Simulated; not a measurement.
**Structure search for Hf4WF**

These are results of an electronic-structure code, DFT PBE, scalar-relativistic, plane waves, PAW, not measurements. All cells share a 420 eV cutoff and Γ-centred k meshes spaced at most about 0.3 Å⁻¹ (about 0.25 or finer for metals, 2π included). No spin polarisation.

The zero of energy is the elements' standard structures at the same level (F₂ as a molecule); no fitted shifts are applied.

These are static total energies at zero pressure. Larger cells and other orderings weren't all tried, so the list isn't exhaustive. The k mesh leaves some 4 meV/atom of noise in the energy of each metallic cell. Spin–orbit coupling, which can matter for Hf and W, is left out. A magnetic state wasn't ruled out in cells without spin, among them P4/mmm, P6/mmm, P-6m2, F-43m.

Invented guesses were relaxed alike, and ends that match in structure were merged. ΔE counts from the first row. Coordination counts Hf or W atoms around F (for each partner element, those within 1.25 times its shortest distance or 1.15 times the sum of covalent radii, where it is the nearest in units of that sum or under 1.3; the shortest distance is added where it is long for a bond). The ends were matched against large subsets of the Crystallography Open Database and the Materials Project, so a missing match doesn't prove that a structure is unreported.

| # | reached from | type and space group | atoms | Å³/atom | coordination | ΔE (meV/atom) | gap on mesh (eV) | in databases |
| --- | --- | --- | --- | --- | --- | --- | --- | --- |
| 1 | Si4MoW type (P4/mmm) | P4/mmm (No. 123) | 6 | 19.2 | F 8 from 2.9 Å | 0 | 0.00 | no match |
| 2 | TaTiB4 type (P6/mmm) | P6/mmm (No. 191) | 6 | 19.5 | F 2 from 2.9 Å | 711 | 0.00 | no match |
| 3 | YCo4Si type (P-6m2) | P-6m2 (No. 187) | 6 | 23.8 | F 15 from 3.5 Å | 1093 | 0.00 | no match |
| 4 | LuInNi4 type (F-43m) | F-43m (No. 216) | 6 | 21.2 | F 12 from 3.3 Å | 1096 | 0.00 | no match |

The lowest: Space group P4/mmm (No. 123), tetragonal, a = 3.205 Å, c = 11.241 Å. Hf on its first site has 4 W at 2.87 Å, 8 Hf at 3.09–3.21 Å and 1 Hf at 3.51 Å; Hf on its second site has 4 F at 2.87 Å, 8 Hf at 3.09–3.21 Å and 1 Hf at 3.54 Å; around W lie 8 Hf at 2.87 Å and 4 W at 3.21 Å; F is surrounded by 8 Hf at 2.87 Å and 4 F at 3.21 Å. Its energy over the elements is −0.26 eV/atom. It lies below the elements, which doesn't yet make it stable against other compounds or structures. An observed structure of this formula, if there is one, may be missing.

```
Hf W F
1.0
     3.20518    0.00000    0.00000
     0.00000    3.20518    0.00000
     0.00000    0.00000   11.24112
Hf W F
4 1 1
Direct
  0.50000 0.50000 0.15609
  0.00000 0.00000 0.65733
  0.00000 0.00000 0.34267
  0.50000 0.50000 0.84391
  0.00000 0.00000 0.00000
  0.50000 0.50000 0.50000
```

The second: Space group P6/mmm (No. 191), hexagonal, a = 4.838 Å, c = 5.780 Å. Hf has 4 Hf at 2.72–2.79 Å, 1 Hf at 3.07 Å, 3 W at 3.11 Å and 3 F at 3.19 Å; around W lie 2 F at 2.89 Å and 12 Hf at 3.11 Å; F has 2 W at 2.89 Å and 12 Hf at 3.19 Å. Counting Hf or W atoms around F, the first has F 8 from 2.9 Å and the second has F 2 from 2.9 Å. Cells relaxed within their symmetry can be saddle points. Some candidate types were left out of the draw beforehand, so a known form may be missing.
